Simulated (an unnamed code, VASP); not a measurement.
Two plane-wave programs on Li4F

File INCAR:

```
SYSTEM = Li4F
  PREC = Accurate
  ENCUT = 600
  EDIFF = 1E-6
  ISMEAR = 0
  SIGMA = 0.1
  LREAL = .False.
  LASPH = .True.
  NELM = 80
  ALGO = Normal
  ISIF = 3
  LWAVE = .False.
  LCHARG = .False.
  GGA = PE
  IBRION = 2
  NSW = 90
  EDIFFG = -0.04
```

Contents of KPOINTS:

```
Automatic mesh
0
Gamma
  4 4 4
  0 0 0
```

File POSCAR:

```
Li4F
1.0
    3.9059010800      0.0000000000      0.0000000000
    0.0000000000      3.9059010800      0.0000000000
    0.0000000000      0.0000000000      3.9059010800
Li F
4 1
Direct
    0.5000000000      0.5000000000      0.5000000000
    0.5000000000      0.0000000000      0.0000000000
    0.0000000000      0.5000000000      0.0000000000
    0.0000000000      0.0000000000      0.5000000000
    0.0000000000      0.0000000000      0.0000000000
```

Input for the unnamed code:

```yaml
crystal:
  lattice:
    - [3.90590108, 0.0, 0.0]
    - [0.0, 3.90590108, 0.0]
    - [0.0, 0.0, 3.90590108]
  atoms:
    - { symbol: Li, position: [0.5, 0.5, 0.5] }
    - { symbol: Li, position: [0.5, 0.0, 0.0] }
    - { symbol: Li, position: [0.0, 0.5, 0.0] }
    - { symbol: Li, position: [0.0, 0.0, 0.5] }
    - { symbol: F, position: [0.0, 0.0, 0.0] }
basis:
  ecutwfc: 420
kpoints:
  mp_grid: { grid: [4, 4, 4] }
hamiltonian:
  xc: pbe
scf:
  occupations: { method: gaussian, width: 0.1 }
  lower_state_search: "off"
output:
  forces: true
  stress: true
  eigenvalues: true
relax:
  adjacent_minimum: "off"
  f_tol: 0.04
  max_steps: 70
  cell: { stress_tol: 0.4 }
```

Alike in both runs: task relaxation of cell and atoms; functional PBE; k mesh 4 × 4 × 4; occupations gaussian, width 0.1 eV; no spin polarisation.

```csv
,VASP,unnamed code
version,VASP 6.6.1,unnamed code
potentials or method,"VASP PAW PBE potentials, release 64 (Li_sv, F)","scalar-relativistic, plane waves, PAW"
plane-wave cutoff (eV),600,420
valence electrons in the cell,19,19
```

|  | VASP | unnamed code | unnamed code less VASP |
| --- | --- | --- | --- |
| gap on the k mesh at the Fermi level, each at its own relaxed structure (eV) | none | none | - |
| relaxed volume (Å³/atom) | 15.37 | 15.54 | +0.165 |
| relaxed cell length with the largest relative difference (Å) | 4.252 | 4.267 | +0.0152 |
| energy change over the relaxation (meV/atom) | -84 | -88 | -4.4 |

A gap of «none» marks a metal or a gap that the smearing closes.

Caveats: the k mesh is coarse (spacing up to 0.40 Å⁻¹), so the values aren't converged; the cutoff is under 1.25 times the usual one of these potentials, so pressure, stress and relaxed cells hold a basis-set (Pulay) error (VASP); the volume moved by over 15 % (VASP); an odd number of electrons without spin polarisation forces a metal; a magnetic or distorted state may lie lower.

Run times:

|  | unnamed code | VASP |
| --- | --- | --- |
| wall time | 7.7 s | not given |
| run on | 1 thread | 1 core |
| processor | Arm Neoverse V1 | Intel Xeon 6975P-C (Granite Rapids) |
| launch command | `dft run input.yaml --threads 1 --pin off --max-ram 2560MiB --backend cpu --events-out ev --progress --plain --runs-dir out` | `mpirun -np 1 vasp_std > vasp.out` |

Each time is that of a single run on a host shared with other jobs, which can slow it. The unnamed code's time covers its whole relaxation, of 9 steps. The unnamed code was a development build. These times show the scale of the cost.
